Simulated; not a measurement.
Level of theory: DFT PBE, scalar-relativistic, plane waves, PAW, and for the lanthanide a 4f-in-core norm-conserving potential. All cells share a 690 eV cutoff and Γ-centred k meshes spaced at most about 0.3 Å⁻¹ (about 0.25 or finer for metals, 2π included). No spin polarisation in the final relaxations.

Energies over the elements count from the elements' standard structures at the same level, with no fitted energy shifts.

A relaxed structure of TmSb has 28.64 Å³/atom, −1.09 eV/atom against the elements, no gap on its mesh:

```yaml
crystal:
  lattice:
    - [0.00000, 3.05956, 3.05956]
    - [3.05956, 0.00000, 3.05956]
    - [3.05956, 3.05956, 0.00000]
  atoms:
    - { symbol: Tm, position: [0.50000, 0.50000, 0.50000] }
    - { symbol: Sb, position: [0.00000, 0.00000, 0.00000] }
```

Problem. Predict cell, energy and gap of TmAs with the same space group and Wyckoff sites.

Solution. TmAs has a = 5.736 Å: 23.59 Å³/atom, −1.52 eV/atom against the elements, no gap on its mesh. The volume per atom changes by -17.6 % and the formation energy by -0.44 eV/atom (from unrounded values). Covalent radii: Sb 1.39 Å, As 1.19 Å; electronegativities 2.05 and 2.18. The cell follows the size of the atom. Tm has 6 As at 2.87 Å; around As lie 6 Tm at 2.87 Å.

Space group Fm-3m (No. 225). a = 5.736 Å, b = 5.736 Å, c = 5.736 Å, α = 90.00°, β = 90.00°, γ = 90.00°
| atom | site | symmetry | x | y | z |
| --- | --- | --- | --- | --- | --- |
| Tm | 4a | m-3m | 0.0000 | 0.0000 | 0.0000 |
| As | 4b | m-3m | 0.5000 | 0.0000 | 0.0000 |

The two cells were relaxed from separate starts that ended on the same group and sites; neither need be the stable form of its compound. These runs have no spin–orbit coupling, which can matter for Sb. The reference form of As is held partly by dispersion forces, which this level lacks. Cells relaxed within their symmetry can be saddle points. Some types were kept out of the candidates beforehand, so the set may lack a known form.

The lanthanide is trivalent by construction, without f bands, f moments or other valences. The reference runs of the other elements, and any phases without the lanthanide, used 420 eV, which shifts energies against them by under 10 meV/atom. The lanthanide's reference is the lowest of its hcp, dhcp and fcc cells.

Cost: of two of the runs behind this (PBE cell relaxation; inputs of 2 atoms), the shorter took 1.7 min of wall time and the longer 3.4 min, on one thread of Intel Xeon at 2.5 GHz (Skylake/Cascade Lake). Launch command: `dft run input.yaml --threads 1 --pin off --max-ram 2560MiB --backend cpu --events-out ev --progress --plain --runs-dir out`. The hosts were shared, and the program was a development build.
